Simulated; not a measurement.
MgFBr, SrFBr, BaFBr: one prototype (Janus 2H monolayer), with Mg, Sr, Ba on the same site. Each was relaxed with r2SCAN in a plane-wave code, and the gaps are read on those cells (d direct, i indirect). The cells were built from prototypes, so some may not be known phases; spin polarisation is off.

| compound | a (Å) | gap, PBE (eV) | gap, r2SCAN (eV) | gap, HSE06 (eV) |
| --- | --- | --- | --- | --- |
| MgFBr | 3.405 | 2.00 d (Γ) | 2.55 d (Γ) | 3.09 d (Γ) |
| SrFBr | 3.962 | 3.57 d (Γ) | 4.07 d (Γ) | 4.60 d (Γ) |
| BaFBr | 4.224 | 3.90 d (Γ) | 4.38 d (Γ) | 4.93 d (Γ) |

From MgFBr to SrFBr, a changes by +0.557 Å and the HSE06 gap by +1.51 eV. From SrFBr to BaFBr, a changes by +0.262 Å and the HSE06 gap by +0.33 eV.

The runs are scalar-relativistic, without spin-orbit coupling.

The meshes of the hybrids are coarse, so their gaps aren't converged to the digits shown.

For some runs the program warns that the potential is rough where the density is thin, which bears on empty states near the vacuum.

Timing: 15 timed runs behind this (inputs of 3 atoms) took 3.7 s to 2.6 min of wall time each (median 22 s), on 4 threads of Arm Neoverse V2. The hosts were shared, and the program was a development build.
